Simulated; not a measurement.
LaBi (honeycomb monolayer): the band gap by level of theory

All numbers come from an electronic-structure code. The cell comes from a prototype generator: it can be a known phase or a hypothetical one. No magnetic order is allowed.

The cell is LaBi (honeycomb monolayer); cell and atoms were relaxed with r2SCAN. The sheet's in-plane cell has a = 5.394 Å, b = 5.394 Å (γ = 120.0°), and its outermost atoms lie 0.00 Å apart along the normal. Around La lie 3 Bi at 3.11 Å; around Bi lie 3 La at 3.11 Å.

```yaml
crystal:
  lattice:
    - [5.39406, 0.00000, 0.00000]
    - [-2.69703, 4.67139, 0.00000]
    - [0.00000, 0.00000, 24.60000]
  atoms:
    - { symbol: La, position: [0.33333, 0.66667, 0.33326] }
    - { symbol: Bi, position: [0.66667, 0.33333, 0.33340] }
```
Two periodic directions, a and b.

On this one geometry the levels give:
```json
{"level": "LDA", "k mesh": "6×6×1", "gap (eV)": "1.17", "kind": "indirect", "edges": "M–K (0.41) → Γ", "least direct gap (eV)": "1.33"}
{"level": "PBE", "k mesh": "6×6×1", "gap (eV)": "1.26", "kind": "indirect", "edges": "M–K (0.40) → Γ", "least direct gap (eV)": "1.42"}
{"level": "PBE+SOC", "k mesh": "6×6×1", "gap (eV)": "1.01", "kind": "indirect", "edges": "K → Γ", "least direct gap (eV)": "1.26"}
{"level": "r2SCAN", "k mesh": "6×6×1", "gap (eV)": "1.66", "kind": "indirect", "edges": "M–K (0.41) → Γ", "least direct gap (eV)": "1.82"}
{"level": "r2SCANh", "k mesh": "6×6×1", "gap (eV)": "2.14", "kind": "indirect", "edges": "M → Γ", "least direct gap (eV)": "2.26"}
{"level": "HSE06", "k mesh": "6×6×1", "gap (eV)": "1.93", "kind": "indirect", "edges": "M → Γ", "least direct gap (eV)": "1.99"}
{"level": "HSE06+SOC", "k mesh": "6×6×1", "gap (eV)": "1.65", "kind": "indirect", "edges": "K → Γ", "least direct gap (eV)": "1.69"}
{"level": "PBE0", "k mesh": "6×6×1", "gap (eV)": "2.61", "kind": "indirect", "edges": "M → Γ", "least direct gap (eV)": "2.67"}
```
PBE, PBE+SOC: smearing of 0.02 eV; the others have fixed occupations.
Wave cutoffs: 420 eV, 500 eV (r2SCAN, r2SCANh).
Points off the special ones are mesh points or PBE's searched band edges, reused at the other levels. Set aside, since their points miss a band edge that the other levels read or their mesh is too coarse: Hartree-Fock.

With HSE06 the valence top lies at M and the conduction bottom at Γ, 1.93 eV higher; the smallest vertical gap, at Γ, is 1.99 eV. Spin-orbit coupling changes the PBE gap by -0.25 eV, to 1.01 eV. Spin-orbit coupling changes the HSE06 gap by -0.28 eV, to 1.65 eV.

r2SCAN covers 60 % of the step from PBE to HSE06. For gaps to 0.1 eV, spin-orbit coupling (up to 0.29 eV here) has to be included. Direct and least gap lie within 0.04 eV at some levels, so the kind of gap isn't settled.

Only the levels marked +SOC include spin-orbit coupling.

Run times: 10 timed runs behind this (inputs of 2 atoms) took 4.7 s to 2.5 min of wall time each (median 33 s), on 2 threads of AMD EPYC 7R13 (Zen 3), plus one NVIDIA H100 GPU for 7 of the runs. For example: LDA single point, 4.7 s on 2 threads; PBE band structure, 7.6 s on 2 threads; r2SCAN relaxation, 21 s on one NVIDIA H100 GPU, with 2 threads; PBE relaxation, 46 s on one NVIDIA H100 GPU, with 2 threads; HSE06 single point, 1.8 min on one NVIDIA H100 GPU, with 2 threads; r2SCANh single point, 1.9 min on one NVIDIA H100 GPU, with 2 threads. This isn't a like-for-like benchmark. The hosts were shared, and the program was a development build.
